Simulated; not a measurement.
The calculation used DFT PBE, scalar-relativistic, plane waves, PAW. All cells share a 420 eV cutoff and Γ-centred k meshes spaced at most about 0.3 Å⁻¹ (about 0.25 or finer for metals, 2π included). No spin polarisation in the final relaxations.

Temperature and zero-point effects are left out.

Two relaxed structures of SiCl:

A.

Space group Pm-3m (No. 221). a = 3.389 Å, b = 3.389 Å, c = 3.389 Å, α = 90.00°, β = 90.00°, γ = 90.00°
| atom | site | symmetry | x | y | z |
| --- | --- | --- | --- | --- | --- |
| Si | 1a | m-3m | 0.0000 | 0.0000 | 0.0000 |
| Cl | 1b | m-3m | 0.5000 | 0.5000 | 0.5000 |

B.

Space group P6_3/mmc (No. 194). a = 3.171 Å, b = 3.171 Å, c = 8.784 Å, α = 90.00°, β = 90.00°, γ = 120.00°
```
atom  site  symmetry       x       y       z
  Si    2a      -3m.  0.0000  0.0000  0.0000
  Cl    2c      -6m2  0.3333  0.6667  0.2500
```

Question: Which would you expect to be lower, and how large is the difference?

Answer: B is lower, by 221 meV/atom. A has the caesium chloride type, space group Pm-3m (No. 221), 19.5 Å³/atom and no gap on its mesh; B has space group P6_3/mmc (No. 194), 19.1 Å³/atom and no gap. Counting Cl atoms around Si (those within 1.25 times the shortest such distance or 1.15 times the sum of covalent radii; the shortest distance is added where it is long for a bond), A has Si 8 from 2.9 Å and B has Si 6 from 2.9 Å. Even the lower one lies +0.31 eV/atom against the reference forms of the elements (uncorrected), so neither is stable at this level. In A, Si has 8 Cl at 2.93 Å and 6 Si at 3.39 Å; Cl has 8 Si at 2.93 Å and 6 Cl at 3.39 Å. In B, Si has 6 Cl at 2.86 Å and 6 Si at 3.17 Å; Cl has 6 Si at 2.86 Å and 6 Cl at 3.17 Å. Both come from invented guesses.

In Pm-3m an odd number of electrons in the primitive cell allows no gap without spin; a larger cell or a magnetic state could open one. A magnetic state wasn't ruled out in cells without spin, among them Pm-3m. Cells relaxed within their symmetry can be saddle points.

B lies 221 meV/atom below A, but this ranks two unfavourable arrangements and does not identify a ground state for SiCl. B has fewer Si–Cl contacts than A, but they are shorter, at 2.86 Å against 2.93 Å, and its Si–Si separation also contracts. Stronger Si–Cl and Si–Si overlap probably outweighs the loss of neighbours and the closer Cl–Cl approach.

Both structures remain far from normal silicon chemistry. Their Si–Cl and Si–Si distances are much longer than ordinary single bonds, so the valence electrons are spread over many weak contacts. Silicon in a monochloride would be expected to form three Si–Si bonds and one terminal Si–Cl bond, giving a saturated, gapped network. The absence of a gap in both cells fits the lack of such bonding.

The positive energy of +0.31 eV/atom contrasts with the strongly exothermic chlorination of silicon. The likely cause is the imposed dense, high-symmetry packing, so the value counts against these structures, not against the composition.

Of two of the runs behind this (PBE cell relaxation; inputs of 2 to 4 atoms), the shorter needed 11 s of wall time and the longer 19 s, on one thread of Arm Neoverse V2. Launch command: `dft run input.yaml --threads 1 --pin off --max-ram 2560MiB --backend cpu --events-out ev --progress --plain --runs-dir out`. The hosts were shared with other jobs. The program was a development build.
